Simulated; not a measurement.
Zr₂TiO₆ (I4/mmm) at 2 levels of theory

One geometry, relaxed with PBE; plane waves with PAW potentials, scalar-relativistic. No spin polarisation. +U rows take U_eff Ti 4.00 eV on the d shells. Gaps are the least over mesh and band path; pressure is positive in compression.

```cif
data_structure
_symmetry_space_group_name_H-M 'P 1'
_symmetry_Int_Tables_number 1
_cell_length_a 7.9555
_cell_length_b 7.9555
_cell_length_c 7.9555
_cell_angle_alpha 154.174
_cell_angle_beta 154.174
_cell_angle_gamma 36.847
_cell_volume 95.42
loop_
_atom_site_label
_atom_site_type_symbol
_atom_site_fract_x
_atom_site_fract_y
_atom_site_fract_z
_atom_site_occupancy
Zr1 Zr 0.83540 0.83540 0.00000 1
Zr2 Zr 0.16460 0.16460 0.00000 1
Ti1 Ti 0.50000 0.50000 0.00000 1
O1 O 0.75000 0.25000 0.50000 1
O2 O 0.07950 0.57950 0.50000 1
O3 O 0.42050 0.92050 0.50000 1
O4 O 0.57950 0.07950 0.50000 1
O5 O 0.92050 0.42050 0.50000 1
O6 O 0.25000 0.75000 0.50000 1
```

```json
{"level": "PBE", "cutoff (eV)": "420", "k mesh": "10×10×10", "gap (eV)": "1.45", "pressure (GPa)": "0.0"}
```

Question: What comes out on the same cell with PBE+U?

Answer:
```json
{"level": "PBE+U", "cutoff (eV)": "420", "k mesh": "10×10×10", "gap (eV)": "2.13", "pressure (GPa)": "1.1"}
```

It was reached by relaxing an invented guess, and it needn't be the stable form of this composition.

Wall time of the runs with 9 atoms in the input, where recorded: PBE cell relaxation, 64 s; PBE single point, 3.3 min; PBE+U single point, 3.5 min. They ran on one thread of Arm Neoverse V1. Launch command: `dft run input.yaml --threads 1 --pin off --max-ram 2560MiB --backend cpu --events-out ev --progress --plain --runs-dir out`. Each time covers all that its run computed. The hosts were shared with other jobs. The program was a development build.
